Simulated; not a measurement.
**Relaxing copper (A15)**

Level of theory: DFT, LDA (PW92), plane waves (420 eV) with PAW, scalar-relativistic. (PAW data from PBE, frozen cores regenerated.)

k-point mesh 6×6×6, Fermi-Dirac smearing 0.1 eV, no spin polarisation. Cell and atoms relax.

Starting structure:

```yaml
crystal:
  lattice:
    - [4.5545641985, 0.0, 0.0]
    - [0.0, 4.5545641985, 0.0]
    - [0.0, 0.0, 4.5545641985]
  atoms:
    - { symbol: Cu, position: [0.0, 0.0, 0.0] }
    - { symbol: Cu, position: [0.5, 0.5, 0.5] }
    - { symbol: Cu, position: [0.25, 0.0, 0.5] }
    - { symbol: Cu, position: [0.75, 0.0, 0.5] }
    - { symbol: Cu, position: [0.5, 0.25, 0.0] }
    - { symbol: Cu, position: [0.5, 0.75, 0.0] }
    - { symbol: Cu, position: [0.0, 0.5, 0.25] }
    - { symbol: Cu, position: [0.0, 0.5, 0.75] }
hamiltonian:
  xc: lda
  pseudopotentials:
    kind: paw
    paw:
      Cu: "pseudopotentials/Cu.paw"
basis:
  ecutwfc: 420
  fft_grid_basis: typed
kpoints:
  mp_grid: { grid: [6, 6, 6], shift: [0, 0, 0] }
magnetization:
  spin_polarized: false
scf:
  occupations: { method: fermi_dirac, width: 0.1 }
relax:
  max_steps: 60
  f_tol: 0.01
  cell: {}
```

The pressure at the start is -8.6 GPa. By how much does the volume change?

From 11.81 to 11.17 Å³ per atom, -5.4 %. The final cell has a = 4.471 Å.

How much energy does the relaxation gain?

18.3 meV per atom.

Cost: the run behind this (8 atoms in its input) took 32 s of wall time on 2 threads (processor not recorded). The program was a development build.
